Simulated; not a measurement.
Level of theory: DFT PBE, scalar-relativistic, plane waves, PAW. Several structures of BaS from a search were relaxed, and the powder pattern of one of them was computed from 10° to 70° in 2θ (λ = 1.5406 Å).

Cu Kα1 powder pattern (kinematic, no thermal factors).
```json
{"2θ (°)": "22.46", "relative intensity": "33"}
{"2θ (°)": "23.31", "relative intensity": "60"}
{"2θ (°)": "28.79", "relative intensity": "52"}
{"2θ (°)": "29.14", "relative intensity": "100"}
{"2θ (°)": "30.42", "relative intensity": "15"}
{"2θ (°)": "35.75", "relative intensity": "61"}
{"2θ (°)": "37.15", "relative intensity": "26"}
{"2θ (°)": "42.38", "relative intensity": "7"}
{"2θ (°)": "43.32", "relative intensity": "17"}
{"2θ (°)": "43.84", "relative intensity": "12"}
{"2θ (°)": "46.53", "relative intensity": "25"}
{"2θ (°)": "47.67", "relative intensity": "25"}
{"2θ (°)": "47.85", "relative intensity": "9"}
{"2θ (°)": "48.74", "relative intensity": "8"}
{"2θ (°)": "49.76", "relative intensity": "17"}
{"2θ (°)": "52.85", "relative intensity": "18"}
{"2θ (°)": "56.41", "relative intensity": "2"}
{"2θ (°)": "57.60", "relative intensity": "6"}
{"2θ (°)": "58.36", "relative intensity": "13"}
{"2θ (°)": "59.17", "relative intensity": "5"}
{"2θ (°)": "59.64", "relative intensity": "6"}
{"2θ (°)": "59.83", "relative intensity": "14"}
{"2θ (°)": "62.12", "relative intensity": "11"}
{"2θ (°)": "66.06", "relative intensity": "10"}
{"2θ (°)": "66.36", "relative intensity": "18"}
{"2θ (°)": "66.50", "relative intensity": "7"}
{"2θ (°)": "67.71", "relative intensity": "2"}
{"2θ (°)": "69.49", "relative intensity": "3"}
```

Task: Which structure gives it?
A. Space group Fm-3m (No. 225), cubic, a = 6.429 Å. Around Ba lie 6 S at 3.21 Å; around S lie 6 Ba at 3.21 Å.
B. Space group Cmcm (No. 63), orthorhombic, a = 4.174 Å, b = 12.393 Å, c = 4.836 Å. Around Ba lie 5 S at 3.12–3.19 Å and 2 S at 3.72 Å; S has 5 Ba at 3.12–3.19 Å.
C. Space group P-6m2 (No. 187), hexagonal, a = 4.366 Å, c = 3.978 Å. Around Ba lie 6 S at 3.21 Å; S has 6 Ba at 3.21 Å.

Result: B. Its strongest line, at 2θ = 29.14°, has d = λ/(2 sin θ) = 3.062 Å and is the (1 1 1) reflection of the conventional Cmcm cell with a = 4.174 Å, b = 12.393 Å, c = 4.836 Å. The others have their strongest lines at 27.7° (Fm-3m); 32.6° (P-6m2). In energy it lies 139 meV/atom above the lowest of those shown.

These are computed cells and needn't be stable.

Cost: 3 of the runs behind this (PBE cell relaxation; inputs of 2 to 4 atoms) needed 4.2 to 51 s of wall time each, on one thread of Intel Xeon 6975P-C (Granite Rapids). Launch command: `dft run input.yaml --threads 1 --pin off --max-ram 2560MiB --backend cpu --events-out ev --progress --plain --runs-dir out`. The hosts were shared, and the program was a development build.
